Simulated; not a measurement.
Cs2AgInBr6, elpasolite, relaxed with r2SCAN in a plane-wave code: the symmetry is Fm-3m (No. 225, cubic); conventional cell a = 11.068 Å, 33.90 Å³ an atom. Around Cs lie 12 Br at 3.91 Å; around Ag lie 6 Br at 2.83 Å; around In lie 6 Br at 2.70 Å; around Br lie 1 In at 2.70 Å and 1 Ag at 2.83 Å and 4 Cs at 3.91 Å. The primitive cell holds 10 atoms in 338.98 Å³. No spin polarisation. The prototype was imposed, so other structures may be more stable.

Computed values: HSE06 (2×2×2) gives a least gap of 1.35 eV, direct. r2SCAN's ε∞ is 4.06.

**What is the density?** The cell holds 2 Cs, 1 Ag, 1 In, 6 Br: M = 2×132.905 + 1×107.868 + 1×114.818 + 6×79.904 = 967.92 u in V = 338.98 Å³. ρ = 1.66054 × M/V = 1.66054 × 967.92/338.98 = 4.741 g/cm³, for the static r2SCAN lattice.

**At what wavelength does absorption set in by HSE06, excitons left aside?** λ = 1239.84 eV nm/E: 918 nm for the least gap. That lies in the infrared.

**What refractive index and reflectivity at normal incidence follow, below the gap and above the phonons?** n = √4.06 = 2.015; R = ((n − 1)/(n + 1))² = (1.015/3.015)² = 11.3 % a face.

Spin-orbit coupling is left out, which matters wherever the heavy atoms make up the band edges.

The meshes of the hybrids are coarse, so their gaps aren't converged to the digits shown.

The PAW potentials are those of the set soft_1; totals can't be set beside those of other sets.

Run times: 5 timed runs behind this (inputs of 10 atoms) took 10 s to 3.4 min of wall time each (median 34 s), on 4 threads of Intel Xeon Platinum 8375C (Ice Lake). Of these: r2SCAN relaxation, 34 s; HSE06 single point, 80 s. The times give a sense of scale, and aren't a controlled comparison. The hosts were shared with other jobs. The program was a development build.
